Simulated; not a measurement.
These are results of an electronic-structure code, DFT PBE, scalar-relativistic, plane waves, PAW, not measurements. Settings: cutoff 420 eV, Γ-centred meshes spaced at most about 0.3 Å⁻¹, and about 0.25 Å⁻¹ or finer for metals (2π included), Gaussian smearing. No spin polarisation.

Temperature and zero-point effects are left out.

Two relaxed structures of Sc3C:

1.

Space group Pm-3m (No. 221). a = 4.014 Å, b = 4.014 Å, c = 4.014 Å, α = 90.00°, β = 90.00°, γ = 90.00°
```csv
atom,site,symmetry,x,y,z
Sc,3c,4/mm.m,0.0000,0.5000,0.5000
C,1a,m-3m,0.0000,0.0000,0.0000
```

2.

Space group P6_3/mmc (No. 194). a = 8.432 Å, b = 8.432 Å, c = 3.036 Å, α = 90.00°, β = 90.00°, γ = 120.00°
```json
{"atom": "Sc", "site": "6h", "symmetry": "mm2", "x": "0.7824", "y": "0.5649", "z": "0.2500"}
{"atom": "C", "site": "2c", "symmetry": "-6m2", "x": "0.3333", "y": "0.6667", "z": "0.2500"}
```

Question: Which would you expect to be lower, and how large is the difference?

Answer: Cell 2 is lower, by 0.43 eV/atom. Cell 1 has the Cu3Au (L1_2) type, space group Pm-3m (No. 221), 16.2 Å³/atom and no gap on its mesh; cell 2 has space group P6_3/mmc (No. 194), 23.4 Å³/atom and no gap. Counting Sc atoms around C (those within 1.25 times the shortest such distance or 1.15 times the sum of covalent radii), cell 1 has C 12 and cell 2 has C 6. The lower one is the more open, so pressure narrows the difference. Even the lower one lies +0.21 eV/atom against the reference forms of the elements (uncorrected), so neither is stable at this level. In cell 1, Sc has 4 C at 2.84 Å and 8 Sc at 2.84 Å; C has 12 Sc at 2.84 Å. In cell 2, Sc has 2 C at 2.27 Å, 4 Sc at 2.93–3.04 Å and 4 Sc at 3.52 Å; C has 6 Sc at 2.27 Å. Both come from invented guesses. The lowest form computed isn't among them: it has space group P-6m2 (No. 187), 19.4 Å³/atom and lies 292 meV/atom below the best shown.

Cells relaxed within their symmetry can be saddle points. Some types were kept out of the candidates beforehand, so the set may lack a known form.
